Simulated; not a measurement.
Method: DFT PBE, scalar-relativistic, plane waves, PAW. Settings: cutoff 420 eV, Γ-centred meshes spaced at most about 0.3 Å⁻¹, and about 0.25 Å⁻¹ or finer for metals (2π included), Gaussian smearing. Cells run with spin keep no moment; the others have no spin polarisation.

Each guess is relaxed in cell and atoms at zero pressure, on a coarse mesh first where it starts far from rest and then on a converged one. The steps can't lower the symmetry of the start, but it can rise. Energies are static (0 K, no zero-point motion).

Two unrelaxed guesses for Zr3SnSe:

A.

Space group P4/mmm (No. 123). a = 5.518 Å, b = 5.518 Å, c = 6.805 Å, α = 90.00°, β = 90.00°, γ = 90.00°
```csv
atom,site,symmetry,x,y,z
Zr,1c,4/mmm,0.5000,0.5000,0.0000
Zr,2e,mmm.,0.0000,0.5000,0.5000
Sn,1b,4/mmm,0.0000,0.0000,0.5000
Se,1d,4/mmm,0.5000,0.5000,0.5000
```

B.

Space group Pm-3m (No. 221). a = 4.696 Å, b = 4.696 Å, c = 4.696 Å, α = 90.00°, β = 90.00°, γ = 90.00°
```json
{"atom": "Zr", "site": "3d", "symmetry": "4/mm.m", "x": "0.5000", "y": "0.0000", "z": "0.0000"}
{"atom": "Sn", "site": "1a", "symmetry": "m-3m", "x": "0.0000", "y": "0.0000", "z": "0.0000"}
{"atom": "Se", "site": "1b", "symmetry": "m-3m", "x": "0.5000", "y": "0.5000", "z": "0.5000"}
```

Question: Where do they end, and which end is lower?

Answer: A ends lower, by 0.64 eV/atom. A: P4/mmm at 41.4 Å³/atom → P4/mmm at 30.1 Å³/atom; B: Pm-3m at 20.7 Å³/atom → Pm-3m (antiperovskite type) at 30.0 Å³/atom. Counting Sn or Zr atoms around Se (for each partner element, those within 1.25 times its shortest distance or 1.15 times the sum of covalent radii, where it is the nearest in units of that sum or under 1.3; the shortest distance is added where it is long for a bond), the end of A has Se 6 and the end of B has Se 12 from 3.8 Å. End of A. Conventional cell: a = 5.513 Å, c = 4.955 Å. Zr on a site of symmetry 4/mmm is surrounded by 2 Se at 2.48 Å and 8 Zr at 3.71 Å; Sn is surrounded by 4 Zr at 2.76 Å; Se is surrounded by 2 Zr at 2.48 Å and 4 Zr at 2.76 Å; 1 more site not described. End of B. Conventional cell: a = 5.315 Å. Zr has 2 Sn at 2.66 Å, 4 Se at 3.76 Å and 8 Zr at 3.76 Å; Sn has 6 Zr at 2.66 Å; around Se lie 12 Zr at 3.76 Å.

Ends held by symmetry can be saddle points. Neither end is the lowest form computed: that has space group P4mm (No. 99) and lies 0.76 eV/atom below the better end. Even the lowest of the cells shown lies +0.23 eV/atom against the elements. Some candidate types were left out of the draw beforehand, so a known form may be missing.
